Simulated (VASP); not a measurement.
VASP 6.6.1 run: Li₂S

INCAR

```
LASPH = .TRUE.
EDIFF = 1E-7
NELM = 120
ISMEAR = -5
PREC = Accurate
NSW = 40
ENCUT = 600
LCHARG = .FALSE.
GGA = PS
LREAL = .FALSE.
SIGMA = 0.1
NELMDL = 0
ISIF = 5
IBRION = 2
LWAVE = .FALSE.
EDIFFG = -5E-3
NBANDS = 13
```

KPOINTS

```
KPOINTS created by Atomic Simulation Environment
0
Gamma
8 8 8
0 0 0
```

POSCAR

```
S  Li
 1.0000000000000000
    -0.0000000000000000    2.8528286956102171    2.8528286956102171
     2.8528286956102171   -0.0000000000000000    2.8528286956102171
     2.8528286956102171    2.8528286956102171    0.0000000000000000
 S   Li
   1   2
Cartesian
 -0.0000000000000000  0.0000000000000000  0.0000000000000000
  1.4264143478051083  1.4264143478051083  1.4264143478051083
  4.2792430434153257  4.2792430434153257  4.2792430434153257
```

The recommended PBE PAW datasets give the neutral cell 12 valence electrons.

Command

```
mpirun -np 1 vasp_std
```

Question: Predict the outcome of this run.

Answer: It converged. Results: relaxed cell vector lengths 4.035, 4.035, 4.035 Å; relaxed cell volume 46.44 Å³.

OSZICAR

```
N       E                     dE             d eps       ncg     rms          rms(c)
DAV:   1     0.501082738326E+02    0.50108E+02   -0.56330E+03   754   0.987E+02
DAV:   2    -0.511961066645E+01   -0.55228E+02   -0.53035E+02   910   0.207E+02
DAV:   3    -0.125050359647E+02   -0.73854E+01   -0.73381E+01  1446   0.491E+01
DAV:   4    -0.126672455790E+02   -0.16221E+00   -0.16215E+00  1011   0.103E+01
DAV:   5    -0.126713897858E+02   -0.41442E-02   -0.41440E-02  1218   0.126E+00    0.356E+00
DAV:   6    -0.123938167052E+02    0.27757E+00   -0.44668E-01   913   0.266E+00    0.254E+00
DAV:   7    -0.123697454312E+02    0.24071E-01   -0.11433E-01  1084   0.153E+00    0.150E+00
DAV:   8    -0.123740763293E+02   -0.43309E-02   -0.21514E-02  1045   0.835E-01    0.638E-01
DAV:   9    -0.123736819890E+02    0.39434E-03   -0.67638E-04  1080   0.163E-01    0.425E-01
DAV:  10    -0.123737021534E+02   -0.20164E-04   -0.79770E-04   844   0.147E-01    0.185E-01
DAV:  11    -0.123736992401E+02    0.29133E-05   -0.42462E-05  1088   0.502E-02    0.819E-02
DAV:  12    -0.123736996181E+02   -0.37800E-06   -0.33104E-06   945   0.140E-02    0.177E-02
DAV:  13    -0.123736998232E+02   -0.20515E-06   -0.29951E-06  1065   0.935E-03    0.141E-02
DAV:  14    -0.123736996311E+02    0.19211E-06   -0.20126E-07   866   0.382E-03    0.286E-03
DAV:  15    -0.123736995990E+02    0.32093E-07   -0.42126E-08   567   0.166E-03
   1 F= -.12373700E+02 E0= -.12373700E+02  d E =-.123737E+02
```

Standard output (part)

```
POSCAR found type information on POSCAR S Li
 POSCAR found :  2 types and       3 ions
 LDA part: xc-table for (Slater+PW92), standard interpolation
 POSCAR, INCAR and KPOINTS ok, starting setup
 WAVECAR not read
 WARNING: random wavefunctions but no delay for mixing, default for NELMDL
 entering main loop
 curvature:   0.00 expect dE= 0.000E+00 dE for cont linesearch  0.000E+00
 search vector abs. value=  0.100E-09
 reached required accuracy - stopping structural energy minimisation
```

On sound settings the PBEsol relaxation ends at 45.17 Å³.

The VASP run behind this (3 atoms in its input) took 23 s (wall time) on one MPI rank of Intel Xeon Platinum 8488C. The host was shared, so the time is rough.
